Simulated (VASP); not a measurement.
## Results of a VASP single-point calculation on AlAs (strained zincblende)

POSCAR

```
Al As
 1.0000000000000000
     0.0000000000000000    2.8389246376999999    2.7537568984999998
     2.8389246376999999    0.0000000000000000    2.7537568984999998
     2.8389246376999999    2.8389246376999999    0.0000000000000000
 Al  As
   1   1
Cartesian
  0.0000000000000000  0.0000000000000000  0.0000000000000000
  1.4194623188500000  1.4194623188500000  1.3768784492499999
```

```yaml
gap_between_bands_v_and_c: 1.20 eV
least_direct_gap: 2.13 eV
```

Band v is the last that the valence electrons fill when counted band by band, and c is the next. Levels in eV from the top of v:

```csv
point,v−1,v,c,c+1
Γ,-0.14,0.00,2.13,4.20
X,-2.46,-2.46,1.20,2.01
K,-3.60,-1.87,2.21,5.05
L,-1.06,-0.81,2.11,4.47
W,-3.35,-2.99,4.13,5.48
```

Problem. Which of these levels of theory gave these results?
A. PBEsol
B. PBE with spin–orbit coupling
C. HSE06
D. PBE
E. PBE0
F. r²SCAN
G. LDA

Solution. D.

The INCAR was:

```
EDIFF = 1E-7
ISIF = 2
IBRION = -1
ISMEAR = -1
GGA = PE
NBANDS = 11
ENCUT = 520
LWAVE = .FALSE.
NELM = 120
LASPH = .TRUE.
LCHARG = .FALSE.
LREAL = .FALSE.
NSW = 0
PREC = Accurate
SIGMA = 0.02
```

The PBE single point behind this (2 atoms in its input) took 26 s of wall time on one MPI rank of Intel Xeon Platinum 8488C. Launch command: `mpirun -np 1 vasp_std`. The host was shared, so the time is rough.
